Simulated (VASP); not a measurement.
Wanted: the native input for a VASP 6.6.1 run.

```yaml
Task: electric field gradients
Functional: PBE
Potentials_or_basis: VASP PAW PBE potentials, release 64 (Mg, Se)
Cutoff: 520 eV
k_mesh: 10 × 10 × 10
Occupations: fermi-dirac, width 0.03 eV
Spin: no spin polarisation
Dipole_correction: no
Further_INCAR_settings: ALGO = Fast; EDIFF = 1e-08; NBANDS = 11
```

The structure of MgSe lies in POSCAR:

```
MgSe
1.0
    0.0000000000      2.9979446438      2.9979446438
    2.9979446438      0.0000000000      2.9979446438
    2.9979446438      2.9979446438      0.0000000000
Mg Se
1 1
Direct
    0.0000000000      0.0000000000      0.0000000000
    0.2500000000      0.2500000000      0.2500000000
```

The cell comes from a database or a generator and needn't be the stable form of this composition.

These files were run (other wordings do the same):

INCAR

```
PREC = Accurate ; ENCUT = 520
EDIFF = 1E-8 ; ISMEAR = -1
SIGMA = 0.03 ; LREAL = F
LASPH = T ; NELM = 60
ALGO = Fast ; ISIF = 2
LWAVE = F ; LCHARG = F
GGA = PE ; LEFG = T
NBANDS = 11
```

KPOINTS

```
Automatic mesh
0
Gamma
  10 10 10
```

Potentials or basis: VASP PAW PBE potentials, release 64 (Mg, Se).

Command:

```bash
$ cat potpaw_PBE.64/Mg/POTCAR potpaw_PBE.64/Se/POTCAR > POTCAR
$ mpirun -np 1 vasp_std > vasp.out
```

It gave:

- Pressure: -0.1 GPa
- Band gap on the k mesh: 2.53 eV, direct

Wall time 12 s on 1 thread of Intel(R) Xeon(R) 6975P-C (Granite Rapids), with other jobs on the host, peak memory 0.18 GiB.
